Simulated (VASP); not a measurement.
The system is AlP.

```xyz
2
Lattice="3.5592 0.0000 0.0000 0.0000 3.5592 0.0000 0.0000 0.0000 3.5592" Properties=species:S:1:pos:R:3 pbc="T T T"
Al    1.7796    1.7796    1.7796
P     0.0000    0.0000    0.0000
```

The cell was built by a generator and needn't be a form met in nature.

- Program: VASP 6.6.1
- Task: relaxation of cell and atoms
- Functional: revPBE
- Potentials or basis: VASP PAW PBE potentials, release 64 (Al, P)
- Cutoff: 600 eV
- k mesh: 8 × 8 × 8
- Occupations: fermi-dirac, width 0.05 eV
- Spin: no spin polarisation

At the start: pressure -14.3 GPa; volume 22.54 Å³/atom.

How do energy, volume and symmetry change on relaxing?

Over 5 steps the energy falls by 470.0 meV/atom and the volume is 15.32 Å³/atom (-32.0 %); space group Pm-3m (No. 221, to 0.05 Å).

Step by step:
```
step  energy change (eV)  largest force (eV/Å)  pressure (GPa)  volume (Å³)
   1              0.0000                0.0000          -14.25        45.09
   2             -0.8846                0.0000           -6.33        33.23
   3             -0.9397                0.0000           -0.48        30.77
   4             -0.9399                0.0000            0.27        30.52
   5             -0.9400                0.0000           -0.10        30.64
```

Final structure:
```
CELL_PARAMETERS angstrom
3.12910 0.00000 0.00000
0.00000 3.12910 0.00000
0.00000 0.00000 3.12910
ATOMIC_POSITIONS crystal
Al 0.50000 0.50000 0.50000
P 0.00000 0.00000 0.00000
```

Caveat: the volume moved by over 15 % at a fixed basis, so the end points are rough; the PAW data sets were made with another functional, which shifts forces and pressure a little.

The revPBE cell relaxation behind this (2 atoms in its input) took 16 s (wall time) on one MPI rank of Intel Xeon 6975P-C (Granite Rapids). The command was `mpirun -np 1 vasp_std > vasp.out`. The host was shared with other jobs, which can slow a run.
